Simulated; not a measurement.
Relaxed sheet of BiBH2 (a trial structure of the chair type), cell area A = 13.157 Å²:

```
B Bi H
1.0
     3.89775    0.00000    0.00000
    -1.94888    3.37555    0.00000
     0.00000    0.00000   32.00000
B Bi H
1 1 2
Direct
  0.33333 0.66667 0.50986
  0.66667 0.33333 0.48937
  0.33333 0.66667 0.54752
  0.66667 0.33333 0.43325
```

Method: DFT PBE+D3(BJ), scalar-relativistic, plane waves, PAW. Plane waves to 420 eV, a k mesh through Γ of 9×9×1 on the computed 4-atom cell and Gaussian smearing (0.02 eV); no spin polarisation. The sheet is isolated along c (Coulomb cut-off).

Under biaxial strain, atoms relaxed, stress positive in compression; ΔE is the free energy at this smearing, of which the stress is the derivative:

```csv
strain (%),σxx (N/m),σyy (N/m),ΔE (meV/cell),thickness (Å)
-2,1.550,1.550,24.36,3.679
+2,-1.249,-1.249,21.48,3.637
```

Task: Which in-plane elastic constants follow from the stresses?

Result: With εxx = εyy = ε the tension along x is (C11 + C12)ε. The central difference gives C11 + C12 = (1.550 − (-1.249))/0.04 = 70.0 N/m and C22 + C12 = 70.0 N/m. The layer modulus for a change of area, (C11 + C22 + 2C12)/4, is 35.0 N/m.

Task: Do the energies agree?

Result: The second difference [ΔE(−ε) + ΔE(+ε)]/(A·ε²) = (24.36 + 21.48) meV/(13.157 Å² × 0.0004) × 16.02 N/m per eV/Å² = 139.5 N/m should equal C11 + C22 + 2C12 = 140.0 N/m; they differ by 0.3 %, so the two routes agree. The stress in compression and in tension differ in size because of the third-order constants.

Task: The unstrained thickness between the outer atoms is 3.657 Å. How does it respond?

Result: d ln t/dε = (3.637 − 3.679)/(3.657 × 0.04) = -0.29: the sheet thins as it is stretched, as its bonds turn towards the plane.

Task: The gap on the k mesh is 1.691 eV at −2 %, 1.395 eV unstrained and 1.120 eV at +2 %. What is its slope?

Result: On the stretched side -137 meV a percent, on the compressed side -148 meV a percent.

Wall-clock times with 4 atoms in the input, where recorded: PBE+D3(BJ) cell relaxation, 38 s; PBE+D3(BJ) relaxation (5 runs), 33 to 62 s each. They ran on one thread (processor not recorded). This isn't a like-for-like benchmark. The program was a development build.
